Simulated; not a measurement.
**SrTe: a single-point run**

The task is a single-point run on SrTe. The structure is shown as the input types it. The cell is built on a prototype (NiAs type) and needn't be the phase found in nature.

Program: an electronic-structure code. Level of theory: density functional or hybrid calculation with the settings of its input, plane waves (as first typed). These are calculated values, not measurements.

3 further runs of the same task are left out: 1 for a known fault of the program, 2 that didn't finish.

## Step 1: The structure to begin with

The structure is hexagonal, space group P6_3/mmc (No. 194). The conventional cell has a = 4.661 Å, b = 4.661 Å, c = 8.107 Å, α = 90.00°, β = 90.00°, γ = 120.00°. Sr (site symmetry -3m) has 6 Te at 3.37 Å as nearest neighbours. Te (site symmetry -6m2) has 6 Sr at 3.37 Å as nearest neighbours.

Coordinates:

```
CELL_PARAMETERS angstrom
4.66141 0.00000 0.00000
-2.33070 4.03690 0.00000
0.00000 0.00000 8.10679
ATOMIC_POSITIONS crystal
Sr 0.00000 0.00000 0.00000
Sr 0.00000 0.00000 0.50000
Te 0.33333 0.66667 0.25000
Te 0.66667 0.33333 0.75000
```

## Step 2: The run

Input file input.yaml:

```yaml
crystal:
  lattice:
    - [4.6614069339, 0.0, 0.0]
    - [-2.3307034669, 4.0368968221, 0.0]
    - [0.0, 0.0, 8.1067910457]
  atoms:
    - { symbol: Sr, position: [0.0, 0.0, 0.0] }
    - { symbol: Sr, position: [0.0, 0.0, 0.5] }
    - { symbol: Te, position: [0.3333333333, 0.6666666667, 0.25] }
    - { symbol: Te, position: [0.6666666667, 0.3333333333, 0.75] }
kpoints:
  mp_grid: { grid: [6, 6, 2] }
hamiltonian:
  xc: pbe
scf:
  occupations: { method: cold, width: 1.5 }
  n_extra_bands: 5
output:
  forces: true
  stress: true
  eigenvalues: true
```

The run is started by

```bash
$ dft run input.yaml --threads 4 --pin off --max-ram 3686MiB --backend cpu --events-out ev --progress --plain --runs-dir out
```

**Question.** How will this run end, and is anything wrong with its input?

The run converged and reported no error. Convergence says nothing about whether the input makes sense.

In the input, scf.occupations.method is cold; scf.occupations.width is 1.5. A smearing this wide moves electrons out of filled levels into empty ones.

Run again and compare: delete scf.occupations.width (the default then holds) and set scf.occupations.method to fixed.

Two timed runs behind this (inputs of 4 atoms) took 1.1 s of wall time each, on 4 threads (processor not recorded). For example: PBE single point, 1.1 s. The program was a development build.
